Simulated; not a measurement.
## RbLuS2: relax at fixed volume, PBE (computed with an electronic-structure code, plane waves, PAW)

Run with:

```bash
dft run input.yaml --threads 4 --pin off --max-ram 6144MiB --backend cpu --events-out ev --progress --plain --runs-dir out
```

input.yaml:

```yaml
crystal:
  lattice:
    - [2.0287533631, 1.1713013004, 7.3651488758]
    - [-2.0287533631, 1.1713013004, 7.3651488758]
    - [0.0, -2.3426026006, 7.3651488758]
  atoms:
    - { symbol: Rb, position: [0.5, 0.5, 0.5] }
    - { symbol: Lu, position: [0.0, 0.0, 0.0] }
    - { symbol: S, position: [0.2667, 0.2667, 0.2667] }
    - { symbol: S, position: [0.7333, 0.7333, 0.7333] }
basis:
  ecutwfc: 420
  ecutrho_ratio: 4
kpoints:
  mp_grid: { grid: [8, 8, 8] }
hamiltonian:
  xc: pbe
scf:
  occupations: { method: gaussian, width: 0.05 }
output:
  forces: true
  stress: true
  eigenvalues: true
relax:
  f_tol: 0.015
  max_steps: 40
  cell: { stress_tol: 0.15, fix: [volume] }
```

Problem. What does this run give?

Solution. gap on the mesh 2.30 eV; pressure 0.6 GPa; final cell a = 7.968 Å, b = 7.968 Å, c = 7.968 Å, α = 28.97°, β = 28.97°, γ = 28.97°.

Output (shortened):

```
Engine: dft, aarch64-unknown-linux-gnu
Crystal: 4 atoms, lattice volume = 105.010 Å³
Basis set: ecut = 420 eV, 2041 PW (Γ), FFT grids on a1−a3, a2−a3, a3, exchange–correlation on 60×60×108 points (8 copies of the dense FFT grid, shifted against one another)
Bands: 28, of which v1, the nominal top of the filled ones, is band 23 counted from 1 (22 counted from 0)
Symmetry: 12 space group operations
Space group: R-3m (ITA 166), of the structure as read, at distance tolerance 4.7e-5 Å
k-points: 65 of 512
Initial wavefunctions: pseudopotential atomic-orbital guess
Functional: x = pbe(κ = 0.804, μ = 0.2195149727645171), c = pbe(β = 0.06672455060314922)
[…]
E sigma→0 (E₀):  -19811.181355 eV
Fermi energy:    8.247495 eV
--- Forces (eV/Å), atoms counted from 1 ---
  atom   1  Rb     0.00000000     0.00000000     0.00000000
  atom   2  Lu    -0.00000000     0.00000000    -0.00000000
  atom   3  S      0.00000000    -0.00000000    -0.00790129
  atom   4  S      0.00000000     0.00000000     0.00790129
--- Stress (GPa, compression-positive) ---
        0.538105       0.000000       0.000000
        0.000000       0.538105       0.000000
        0.000000       0.000000       0.584332
  P = ⅓ Tr σ = 0.5535 GPa (5.535 kbar)
--- Relaxed structure (4 steps of the walk, 4 accepted, 1 SCFs on fresh bases) ---
  F+E_penalty+E_count = -19811.18135476 eV   max|allowed force component| = 7.901e-3 eV/Å   (the final SCF, on the basis selected at the relaxed cell)
  cell:  # Å, volume = 105.0100 Å³
    - [1.9933989764509632, 1.1508894356908146, 7.628718217029848]
    - [-1.9933989764509632, 1.1508894356908146, 7.628718217029848]
    - [-2.9502221190342997e-34, -2.3017788712780494, 7.628718217045474]
  atoms:
    - { symbol: Rb, position: [0.49999999999999983, 0.49999999999999983, 0.49999999999999994] }
    - { symbol: Lu, position: [-3.592088324046506e-30, -3.591908843782247e-30, 7.183857705236947e-30] }
    - { symbol: S, position: [0.27006888245290894, 0.27006888245290894, 0.270068882452909] }
    - { symbol: S, position: [0.729931117547091, 0.729931117547091, 0.7299311175470911] }
```

Time: 19 s on 4 threads of Arm Neoverse V2 (shared host), peak memory 0.53 GiB.

Caveats: spin–orbit coupling is left out; the cell was built on a prototype listed for this compound, which may not be its ambient form.
